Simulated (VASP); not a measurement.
# C₃O₂: screened Coulomb integrals of an active space by constrained RPA

C₃O₂, molecule in box, 5 atoms in the cell. PBE, constrained RPA for the effective Coulomb interaction; PAW potentials O_GW, C_GW (PBE set).

Room added around the molecule (Å): 8; Target states: HOMO-1 to LUMO+1; Empty bands asked for: 329; Cutoff of the response function (eV): 80.

## Input

INCAR.step1:
```
SYSTEM = C3O2
ENCUT = 420
PREC = Accurate
ISMEAR = -1
SIGMA = 0.02
LASPH = .TRUE.
EDIFF = 1E-7
GGA = PE
ALGO = Normal
NELM = 150
LWAVE = .TRUE.
LCHARG = .FALSE.
```

INCAR.step2, as INCAR.step1 but for:
```
- NELM = 150
+ NELM = 40
+ NELMIN = 12
+ NBANDS = 341
+ LOPTICS = .TRUE.
```

INCAR.step3:
```
ENCUT = 420
PREC = Accurate
ISMEAR = -1
SIGMA = 0.02
LASPH = True
GGA = PE
ALGO = CRPA
NBANDS = 344
ENCUTGW = 80
PRECFOCK = Fast
LOCALIZED_BASIS = BLOCH
LWAVE = False
LCHARG = False
NCRPA_BANDS = 11 12 13 14
NTARGET_STATES = 11 12 13 14
```

KPOINTS:
```
k-points
0
Gamma
  1 1 1
```

POSCAR:
```
C3O2
1.0
    8.6000000000      0.0000000000      0.0000000000
    0.0000000000     12.1000000000      0.0000000000
    0.0000000000      0.0000000000     10.5200000000
O C
2 3
Direct
    0.5347267400      0.3304008300      0.6198954400
    0.4652732600      0.6695991700      0.3801045600
    0.5180872100      0.4111281000      0.5628327000
    0.4997500000      0.4999876100      0.5000285100
    0.4817034900      0.5888553700      0.4371863100
```

Commands (each step's output is kept before the next begins):
```
cat potpaw_PBE.64/O_GW/POTCAR potpaw_PBE.64/C_GW/POTCAR > POTCAR
cp INCAR.step1 INCAR
mpirun -np 4 vasp_std > vasp.out
cp INCAR.step2 INCAR
mpirun -np 4 vasp_std > vasp.out
cp INCAR.step3 INCAR
mpirun -np 4 vasp_std > vasp.out
```

## Result

- Screened Coulomb integral, mean over all pairs of target states (eV): 7.64
- Bare Coulomb integral, mean over all pairs (eV): 9.11

Target levels:

| Band | Energy (eV) | Occupation |
|---|---|---|
| 11 | -6.90 | 1.00 |
| 12 | -6.90 | 1.00 |
| 13 | -2.34 | 0.00 |
| 14 | -2.34 | 0.00 |

Screened density-density integrals (eV):

| Band | 11 | 12 | 13 | 14 |
|---|---|---|---|---|
| 11 | 8.14 | 7.53 | 7.68 | 7.32 |
| 12 | 7.53 | 8.11 | 7.32 | 7.65 |
| 13 | 7.68 | 7.32 | 8.00 | 7.48 |
| 14 | 7.32 | 7.65 | 7.48 | 7.99 |

Screened exchange integrals (eV):

| Band | 11 | 12 | 13 | 14 |
|---|---|---|---|---|
| 11 | 8.14 | 0.29 | 1.78 | 0.14 |
| 12 | 0.29 | 8.11 | 0.14 | 1.77 |
| 13 | 1.78 | 0.14 | 8.00 | 0.26 |
| 14 | 0.14 | 1.77 | 0.26 | 7.99 |

Bare density-density integrals (eV):

| Band | 11 | 12 | 13 | 14 |
|---|---|---|---|---|
| 11 | 10.09 | 9.40 | 8.93 | 8.53 |
| 12 | 9.40 | 10.05 | 8.53 | 8.90 |
| 13 | 8.93 | 8.53 | 9.58 | 9.00 |
| 14 | 8.53 | 8.90 | 9.00 | 9.56 |

Limits: bands 11 and 12 have equal energies; bands 13 and 14 have equal energies, and equal levels are mixed arbitrarily, so single integrals with them aren't fixed.

VASP 6.6.1 took 90 s on 4 cores (Intel Xeon Platinum 8488C (Sapphire Rapids)), a shared host.
